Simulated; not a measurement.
This CdP4 structure is the end of a relaxation. The cell was found from a structure generator's guess, not taken from experiment.

Method: DFT PBE, scalar-relativistic, plane waves, PAW. Cutoff 420 eV, Γ-centred mesh, Gaussian smearing, no spin polarisation.

```yaml
crystal:
  lattice:
    - [5.31494, -1.73625, 0.00000]
    - [5.31494, 1.73625, 0.00000]
    - [-3.74876, 0.00000, 5.73083]
  atoms:
    - { symbol: Cd, position: [0.92450, 0.92450, 0.04236] }
    - { symbol: P, position: [0.41972, 0.41972, 0.56398] }
    - { symbol: P, position: [0.25781, 0.25781, 0.67807] }
    - { symbol: P, position: [0.61863, 0.61863, 0.40359] }
    - { symbol: P, position: [0.79181, 0.79181, 0.31200] }
```

Energies over the elements count from the elements' standard structures at the same level, with no fitted energy shifts. The references include black phosphorus.

(1) Find its symmetry and describe it.

(2) What is its formation energy per atom?

(3) Is it a metal?

## Answers

(1) Cm (No. 8). Conventional cell: a = 10.630 Å, b = 3.472 Å, c = 6.848 Å, β = 123.2°. Cd is surrounded by 5 P at 2.75–2.87 Å; around P on its first site lie 3 P at 2.25–2.30 Å; P on its second site has 1 P at 2.25 Å, 2 P at 2.39 Å and 2 Cd at 2.75 Å; P on its third site has 1 P at 2.25 Å, 2 P at 2.39 Å and 2 Cd at 2.79 Å; 1 more site not described.

(2) +0.10 eV/atom. The separate elements lie lower, so it is unstable against them.

(3) Yes, bands cross the Fermi level on the 12×12×8 mesh.

The last run used a 12×12×8 mesh (in the run's order of axes) for its 5-atom cell and Gaussian smearing of 0.10 eV. The reference form of P is held partly by dispersion forces, which this level lacks. This cell was reached by moving the atoms of another relaxed cell at random and relaxing again, last within the group found; it had no such test of its own.

Timing: 4 of the runs behind this (inputs of 5 to 10 atoms; 1 unconverged or failed) lasted 27 s to 13 min of wall time each, on one thread of Arm Neoverse V1. For example: PBE single point (10 atoms), 27 s; PBE cell relaxation (2 runs, 5 to 10 atoms), 95 s to 6.8 min each. Launch command: `dft run input.yaml --threads 1 --pin off --max-ram 2560MiB --backend cpu --events-out ev --progress --plain --runs-dir out`. This isn't a like-for-like benchmark. The hosts were shared, so the times are rough. The program was a development build.
